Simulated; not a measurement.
RbBr built on the zincblende prototype at its r2SCAN geometry, run in a plane-wave code at 2 levels of theory. (Calculated; spin-unpolarised; the phase may be known or hypothetical.)

The DDH-PBE0 input:
```yaml
crystal:
  lattice:
    - [0.0, 3.8694971258, 3.8694971258]
    - [3.8694971258, 0.0, 3.8694971258]
    - [3.8694971258, 3.8694971258, 0.0]
  atoms:
    - { symbol: Rb, position: [0.0, 0.0, 0.0] }
    - { symbol: Br, position: [0.25, 0.25, 0.25] }
  host: atoms
kpoints:
  mp_grid: { grid: [4, 4, 4] }
  band_path:
    path:
      - [0.0, 0.0, 0.0]
      - [-0.5, -0.5, 0.0]
      - [-0.375, -0.375, 0.25]
      - [-0.375, 0.0, 0.375]
      - [0.0, 0.0, 0.5]
      - [-0.5, -0.25, 0.25]
      - [0.0, 0.5, 0.5]
    npoints: 1
hamiltonian:
  xc:
    exchange: pbe
    correlation: pbe
    exx: { coeff: inverse_dielectric }
scf:
  occupations: { method: fixed }
  n_extra_bands: 4
output:
  forces: true
  stress: true
  eigenvalues: true
```

Main results, then, where recorded, the levels near the gap in eV from the Fermi energy (columns number the bands from 0), one row a point of the path (Γ, X, U, K, L, W, X):
```
Crystal: 2 atoms, lattice volume = 115.876 Å³
Symmetry: 24 space group operations
Space group: F-43m (ITA 216)
```
```
ε∞ on k-mesh 4×4×4 of a primitive cell: xx 2.0159, yy 2.0159, zz 2.0159; 3/Tr ε∞, of that cell with its empty space = 0.4960685900506515
Basis set: ecut = 420 eV, 2229 PW (Γ)
k-points: 8 of 64 (time reversal used)
SCF 1 stopped early in 2 iterations: F = -6053.876522 eV  dr2 = 2.64e-4
SCF 2 stopped early in 6 iterations: F = -6062.360121 eV  dr2 = 7.57e-6
hybrid outer 1: dexx = +2.325e-2 eV, tail = 1.49e-4 eV
SCF 3 converged in 6 iterations: F = -6062.362284 eV  dr2 = 4.18e-9
hybrid outer 2: dexx = +8.398e-6 eV, tail = 3.09e-7 eV, Δε = 1.89e-3 eV
SCF 4 converged in 2 iterations: F = -6062.362288 eV  dr2 = 4.01e-10
hybrid outer 3: dexx = +1.042e-8 eV, tail = 1.49e-9 eV, Δε = 1.75e-4 eV, ΔF = 2.08e-17 eV/Å
Free energy (F): -6062.362288 eV
Fermi energy:    -3.510857 eV
--- Stress (GPa, compression-positive) ---
       -0.047497       0.000000       0.000000
        0.000000      -0.047497       0.000000
        0.000000       0.000000      -0.047497
  P = ⅓ Tr σ = -0.0475 GPa (-0.475 kbar)
```
```tsv
band_5	band_6	band_7	band_8	band_9	band_10
-0.089	-0.089	-0.089	7.755	12.313	12.313
-0.409	0.000	0.000	9.576	10.498	12.586
-0.314	-0.086	-0.011	9.736	10.536	12.095
-0.314	-0.086	-0.011	9.736	10.536	12.095
-0.306	-0.042	-0.042	10.084	10.180	11.782
-0.266	-0.147	-0.001	9.740	10.494	12.429
-0.409	0.000	0.000	9.576	10.498	12.586
```

DDH-PBE0 gives an indirect gap of 7.75 eV, from X to Γ; the least direct gap is 7.84 eV at Γ.

Hartree-Fock. Against the first input these blocks differ (the band path and keys that only write files left aside):
```yaml
hamiltonian:
  xc: hf
```
(crystal.host left out)

```
Basis set: ecut = 420 eV, 2229 PW (Γ)
k-points: 8 of 64 (time reversal used)
SCF 1 stopped early in 3 iterations: F = -5957.874622 eV  dr2 = 1.27e-4
SCF 2 stopped early in 5 iterations: F = -5975.111892 eV  dr2 = 9.41e-5
hybrid outer 1: dexx = +1.702e-1 eV, tail = 1.96e-3 eV
SCF 3 converged in 5 iterations: F = -5975.126825 eV  dr2 = 1.55e-9
hybrid outer 2: dexx = +1.566e-4 eV, tail = 1.28e-5 eV, Δε = 8.78e-3 eV
SCF 4 converged in 5 iterations: F = -5975.126918 eV  dr2 = 5.40e-11
hybrid outer 3: dexx = +9.717e-7 eV, tail = 9.33e-8 eV, Δε = 6.11e-4 eV, ΔF = 1.85e-17 eV/Å
SCF 5 converged in 2 iterations: F = -5975.126918 eV  dr2 = 8.44e-10
hybrid outer 4: dexx = +6.748e-9 eV, tail = 2.65e-9 eV, Δε = 8.01e-5 eV, ΔF = 2.78e-17 eV/Å
Free energy (F): -5975.126918 eV
Fermi energy:    -4.976950 eV
--- Stress (GPa, compression-positive) ---
        1.019383       0.000000       0.000000
        0.000000       1.019383       0.000000
        0.000000       0.000000       1.019383
  P = ⅓ Tr σ = 1.0194 GPa (10.194 kbar)
```
```tsv
band_5	band_6	band_7	band_8	band_9	band_10
-0.092	-0.092	-0.092	10.949	16.242	16.242
-0.450	0.000	0.000	12.676	13.833	16.445
-0.343	-0.098	-0.011	12.865	13.856	15.761
-0.343	-0.098	-0.011	12.865	13.856	15.761
-0.338	-0.042	-0.042	13.293	13.477	15.366
-0.287	-0.167	-0.001	12.870	13.830	15.892
-0.450	0.000	0.000	12.676	13.833	16.445
```

Hartree-Fock gives an indirect gap of 10.95 eV, from X to Γ; the least direct gap is 11.04 eV at Γ. At this geometry Hartree-Fock finds +1.0 GPa, compression counted positive: its own equilibrium volume is larger. (The program warns that its thresholds are loose for a hybrid's stress.)

Totals of different functionals can't be compared.

Spin-orbit coupling is left out.

The meshes of the hybrids are coarse, so their gaps aren't converged to the digits shown.

Cost: 6 timed runs behind this (inputs of 2 atoms) took 3.4 to 73 s of wall time each (median 14 s), on 2 threads (processor not recorded). Of these: PBE band structure, 3.4 s; PBE relaxation, 6.8 s; r2SCAN relaxation, 17 s. Launch command: `dft run input.yaml --threads 2 --pin off --max-ram 2211MiB --backend cpu --events-out ev --progress --plain --runs-dir out`. This isn't a like-for-like benchmark. The program was a development build.
